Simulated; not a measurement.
The calculation used an electronic-structure code, DFT PBE, scalar-relativistic, plane waves, PAW. All cells share a 420 eV cutoff and Γ-centred k meshes spaced about 0.3 Å⁻¹ or finer (0.25 for metals, 2π included). No spin polarisation.

A search over trial structures of NbIn2Se3 gave this relaxed cell.

```
Nb In Se
1.0
     3.67069    0.00000    0.00000
    -1.83534    3.17891    0.00000
     0.00000    0.00000   12.61956
Nb In Se
1 2 3
Direct
  0.00000 0.00000 0.00000
  0.66667 0.33333 0.65518
  0.66667 0.33333 0.34482
  0.33333 0.66667 0.87279
  0.33333 0.66667 0.12721
  0.00000 0.00000 0.50000
```

Wave vectors count in units of this cell's reciprocal vectors.

Problem. Does it survive phonon and random-displacement tests?

Solution. No. The phonons on a 2×2×1 q mesh of the computed 6-atom cell go imaginary, to 25i cm⁻¹ at q = (0.00, -0.50, 0.00). (Phonon run: 12×12×4 k mesh, Gaussian smearing of 0.10 eV.) With atoms moved at random and symmetry off, it falls by 48 meV/atom into Pmn2_1 (No. 31). Conventional cell: a = 3.639 Å, b = 14.290 Å, c = 6.063 Å. Around Nb lie 6 Se at 2.61–2.65 Å; In on its first site has 5 Se at 3.04–3.24 Å, 2 In at 3.28 Å and 2 In at 3.64 Å; around In on its second site lie 3 Se at 2.79–2.84 Å, 2 In at 3.28 Å and 1 Se at 3.29 Å; Se on its first site is surrounded by 3 Nb at 2.61–2.65 Å and 2 In at 3.24 Å; 2 more sites not described.

```cif
data_structure
_symmetry_space_group_name_H-M 'Pmn2_1'
_symmetry_Int_Tables_number 31
_cell_length_a 3.6388
_cell_length_b 14.2897
_cell_length_c 6.0627
_cell_angle_alpha 90.000
_cell_angle_beta 90.000
_cell_angle_gamma 90.000
_cell_volume 315.24
loop_
_atom_site_label
_atom_site_type_symbol
_atom_site_symmetry_multiplicity
_atom_site_Wyckoff_symbol
_atom_site_fract_x
_atom_site_fract_y
_atom_site_fract_z
_atom_site_occupancy
Nb1 Nb 2 a 0.00000 0.49961 0.05759 1
In1 In 2 a 0.50000 0.78487 0.20681 1
In2 In 2 a 0.00000 0.93232 0.49347 1
Se1 Se 2 a 0.00000 0.61476 0.39116 1
Se2 Se 2 a 0.50000 0.61535 0.89755 1
Se3 Se 2 a 0.50000 0.08392 0.45171 1
```

No dispersion correction is applied, so the spacing and binding between layers, chains or molecules are poorly described. An odd number of electrons in the primitive cell allows no gap without spin; a larger cell or a magnetic state could open one. Phonons of metals hang on the k mesh and the smearing.

Wall times, where recorded: PBE cell relaxation (2 runs, 6 to 12 atoms), 2.9 to 5.7 min each on 1 to 4 threads; PBE phonon run, 15 min on 3 threads. They ran on AMD EPYC 7R43 (Zen 3). Launch command of the longest: `dft run input.yaml --threads 3 --pin off --max-ram 7680MiB --backend cpu --events-out ev --progress --plain --runs-dir out`. The times give a sense of scale, and aren't a controlled comparison. The hosts were shared, so the times are rough. The program was a development build.
